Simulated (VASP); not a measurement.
Wanted: the native input for a VASP 6.6.1 run.

| Quantity | Value |
| --- | --- |
| Task | single point |
| Functional | PBE |
| Potentials or basis | VASP PAW PBE potentials, release 64 (Ba_sv, Co, W_sv, O) |
| Cutoff | 520 eV |
| k mesh | 4 × 4 × 4 |
| Occupations | fermi-dirac, width 0.0248 eV |
| Spin | no spin polarisation |
| Dipole correction | no |
| Further INCAR settings | ALGO = Normal; EDIFF = 1e-07; NBANDS = 50 |

The structure of Ba2CoWO6 lies in POSCAR:

```
Ba2CoWO6
1.0
    0.0000000000      3.9565580000      3.9565580000
    3.9565580000      0.0000000000      3.9565580000
    3.9565580000      3.9565580000      0.0000000000
Ba Co W O
2 1 1 6
Direct
    0.2500000000      0.2500000000      0.2500000000
    0.7500000000      0.7500000000      0.7500000000
    0.0000000000      0.0000000000      0.0000000000
    0.5000000000      0.5000000000      0.5000000000
    0.7379700000      0.2620300000      0.2620300000
    0.2620300000      0.7379700000      0.2620300000
    0.2620300000      0.7379700000      0.7379700000
    0.7379700000      0.2620300000      0.7379700000
    0.2620300000      0.2620300000      0.7379700000
    0.7379700000      0.7379700000      0.2620300000
```

The cell was built by a generator and needn't be a form met in nature.

One way to write it, as run:

INCAR

```
SYSTEM = Ba2CoWO6
PREC = Accurate ; ENCUT = 520
EDIFF = 1E-7 ; ISMEAR = -1
SIGMA = 0.0248 ; LREAL = .FALSE.
LASPH = .TRUE. ; NELM = 100
ALGO = Normal ; ISIF = 2
LWAVE = .FALSE. ; LCHARG = .FALSE.
GGA = PE ; NBANDS = 50
```

KPOINTS

```
regular mesh
0
G
  4 4 4
  0 0 0
```

Potentials or basis: VASP PAW PBE potentials, release 64 (Ba_sv, Co, W_sv, O).

Run with:

```bash
$ cat potpaw_PBE.64/Ba_sv/POTCAR potpaw_PBE.64/Co/POTCAR potpaw_PBE.64/W_sv/POTCAR potpaw_PBE.64/O/POTCAR > POTCAR
$ mpirun -np 1 vasp_std > vasp.out
```

It gave:

The pressure is 17.1 GPa, the largest force is 2.246 eV/Å and the band gap on the k mesh is none (metal or under the smearing width).

Caveat: so large a pressure means that the cell lies far from this level's equilibrium, or that cutoff or potentials fall short; an odd number of electrons without spin polarisation forces a metal; a magnetic or distorted state may lie lower; the run has no spin polarisation; semilocal functionals often make such compounds metallic where correlation or magnetic order opens a gap, which also shifts bond lengths.

Wall time 54 s on 1 thread of Intel(R) Xeon(R) 6975P-C (Granite Rapids) (shared host), peak memory 0.28 GiB.
